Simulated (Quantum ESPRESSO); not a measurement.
Wanted: the native input for a Quantum ESPRESSO 7.5 run.

```yaml
Task: projected density of states
Functional: PBE
Dispersion: D3(BJ)
Potentials_or_basis: GBRV 1.5 PBEsol
Cutoff: 612 eV
Density_cutoff: 4898 eV
k_mesh: 7 × 7 × 7
Occupations: methfessel-paxton, width 0.05 eV
Spin: no spin polarisation
Mixing_beta: 0.5
Most_SCF_iterations: 120
SCF_threshold: 8e-10 Ry
Dos_occupations: tetrahedra_opt
```

Ta3Ge:

```xyz
4
Lattice="0.0000 3.2115 3.2115 3.2115 0.0000 3.2115 3.2115 3.2115 0.0000" Properties=species:S:1:pos:R:3 pbc="T T T"
Ta    1.6058    1.6058    1.6058
Ta    4.8173    4.8173    4.8173
Ta    3.2115    3.2115    3.2115
Ge    0.0000    0.0000    0.0000
```

The cell was built by a generator and needn't be a form met in nature.

One way to write it, as run:

pw.in

```
&CONTROL
  calculation = 'scf'
  prefix = 'pwscf'
  outdir = './tmp'
  pseudo_dir = './pseudo'
  tprnfor = .true.
  tstress = .true.
  disk_io = 'low'
/
&SYSTEM
  ibrav = 0
  nat = 4
  ntyp = 2
  ecutwfc = 45
  ecutrho = 360
  nbnd = 36
  input_dft = 'pbe'
  occupations = 'smearing'
  smearing = 'mp'
  degauss = 0.00367493
  vdw_corr = 'grimme-d3'
  dftd3_version = 4
/
&ELECTRONS
  conv_thr = 8d-10
  electron_maxstep = 120
  mixing_beta = 0.5
/
ATOMIC_SPECIES
Ta   180.9479 ta_pbesol_v1.uspp.F.UPF
Ge    72.6300 ge_pbesol_v1.4.uspp.F.UPF
CELL_PARAMETERS bohr
   0.0000000000    6.0688948878    6.0688948878
   6.0688948878    0.0000000000    6.0688948878
   6.0688948878    6.0688948878    0.0000000000
ATOMIC_POSITIONS bohr
Ta     3.0344474439    3.0344474439    3.0344474439
Ta     9.1033423317    9.1033423317    9.1033423317
Ta     6.0688948878    6.0688948878    6.0688948878
Ge     0.0000000000    0.0000000000    0.0000000000
K_POINTS automatic
7 7 7 0 0 0
```

nscf.in

```
&CONTROL
  calculation = 'nscf'
  prefix = 'pwscf'
  outdir = './tmp'
  pseudo_dir = './pseudo'
  disk_io = 'low'
/
&SYSTEM
  ibrav = 0
  nat = 4
  ntyp = 2
  ecutwfc = 45
  ecutrho = 360
  nbnd = 36
  input_dft = 'pbe'
  occupations = 'tetrahedra_opt'
  vdw_corr = 'grimme-d3'
  dftd3_version = 4
/
&ELECTRONS
  conv_thr = 1d-08
  electron_maxstep = 120
  mixing_beta = 0.5
/
ATOMIC_SPECIES
Ta   180.9479 ta_pbesol_v1.uspp.F.UPF
Ge    72.6300 ge_pbesol_v1.4.uspp.F.UPF
CELL_PARAMETERS bohr
   0.0000000000    6.0688948878    6.0688948878
   6.0688948878    0.0000000000    6.0688948878
   6.0688948878    6.0688948878    0.0000000000
ATOMIC_POSITIONS bohr
Ta     3.0344474439    3.0344474439    3.0344474439
Ta     9.1033423317    9.1033423317    9.1033423317
Ta     6.0688948878    6.0688948878    6.0688948878
Ge     0.0000000000    0.0000000000    0.0000000000
K_POINTS automatic
11 11 11 0 0 0
```

projwfc.in

```
&PROJWFC
  prefix = 'pwscf'
  outdir = './tmp'
  filpdos = 'p'
  Emin = 4
  Emax = 29
  DeltaE = 0.05
/
```

Potentials or basis: GBRV 1.5 PBEsol.

The run is started by

```bash
$ OMP_NUM_THREADS=1 pw.x -in pw.in > pw.out
$ OMP_NUM_THREADS=1 pw.x -in nscf.in > nscf.out
$ OMP_NUM_THREADS=1 projwfc.x -in projwfc.in > projwfc.out
```

It gave:

```yaml
Pressure: 3.7 GPa
Band_gap_on_the_k_mesh: none (metal or under the smearing width)
Loewdin_charges: Ta -0.25, -0.28; Ge +0.81 e
```

Caveat: the potentials were made for another functional, which shifts forces and pressure; pairwise dispersion overbinds metals, which lowers pressure and volume.

Run time: 110 s on 1 thread of Intel(R) Xeon(R) Platinum 8375C CPU @ 2.90GHz (Ice Lake), with other jobs on the host, peak memory 0.4 GiB.
